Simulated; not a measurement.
All numbers below come from DFT PBE, scalar-relativistic, plane waves, PAW. All cells share a 420 eV cutoff and Γ-centred k meshes spaced at most about 0.3 Å⁻¹ (2π included). No spin polarisation.

Each guess is relaxed in cell and atoms at zero pressure, on a coarse mesh first where it starts far from rest and then on a converged one. The steps can't lower the symmetry of the start, but it can rise. Energies are static (0 K, no zero-point motion).

Two unrelaxed guesses for Al3BP4:

Guess 1.

```
CELL_PARAMETERS angstrom
3.60562 0.00000 0.00000
-1.80281 3.12256 0.00000
0.00000 0.00000 11.96493
ATOMIC_POSITIONS crystal
Al 0.66667 0.33333 0.75020
Al 0.33333 0.66667 0.00020
Al 0.33333 0.66667 0.50020
B 0.66667 0.33333 0.25020
P 0.66667 0.33333 0.43730
P 0.66667 0.33333 0.93730
P 0.33333 0.66667 0.18730
P 0.33333 0.66667 0.68730
```

Guess 2.

```
CELL_PARAMETERS angstrom
3.62481 0.00000 0.00000
0.00000 3.62481 0.00000
0.00000 0.00000 10.25251
ATOMIC_POSITIONS crystal
Al 0.00000 0.00000 0.00000
Al 0.50000 0.50000 0.25000
Al 0.50000 0.50000 0.75000
B 0.00000 0.00000 0.50000
P 0.50000 0.00000 0.12500
P 0.00000 0.50000 0.37500
P 0.50000 0.00000 0.62500
P 0.00000 0.50000 0.87500
```

**Question.** Where do they end, and which end is lower?

**Answer.** Guess 2 ends lower, by 30 meV/atom. Guess 1: P3m1 at 16.8 Å³/atom → P3m1 at 18.6 Å³/atom; Guess 2: P-4m2 at 16.8 Å³/atom → P-4m2 at 18.4 Å³/atom. Counting P atoms around Al and B (those within 1.25 times the shortest such distance or 1.15 times the sum of covalent radii, 1.27 where that leaves under three; a plus sign parts nearer from farther groups), the end of guess 1 has Al 4, B 1+3 and the end of guess 2 has Al 4, B 4. End of guess 1. Conventional cell: a = 3.717 Å, c = 12.451 Å. Al on its first site has 4 P at 2.32–2.37 Å; B is surrounded by 1 P at 1.99 Å and 3 P at 2.24 Å; around P on its first site lie 1 B at 1.99 Å and 3 Al at 2.33 Å; 5 more sites not described. End of guess 2. Conventional cell: a = 3.689 Å, c = 10.840 Å. Al on a site of symmetry -4m2 is surrounded by 4 P at 2.34 Å; B has 4 P at 2.13 Å; around P on its first site lie 4 Al at 2.34 Å; 2 more sites not described.

Cells without such a test can be saddle points. Shaken at random and relaxed again, the end of guess 1 came back. Neither end is the lowest form computed: that has Al and B ordered on wurtzite sites, space group Pmn2_1 (No. 31) and lies 78 meV/atom below the better end. Some types were kept out of the candidates beforehand, so the set may lack a known form.
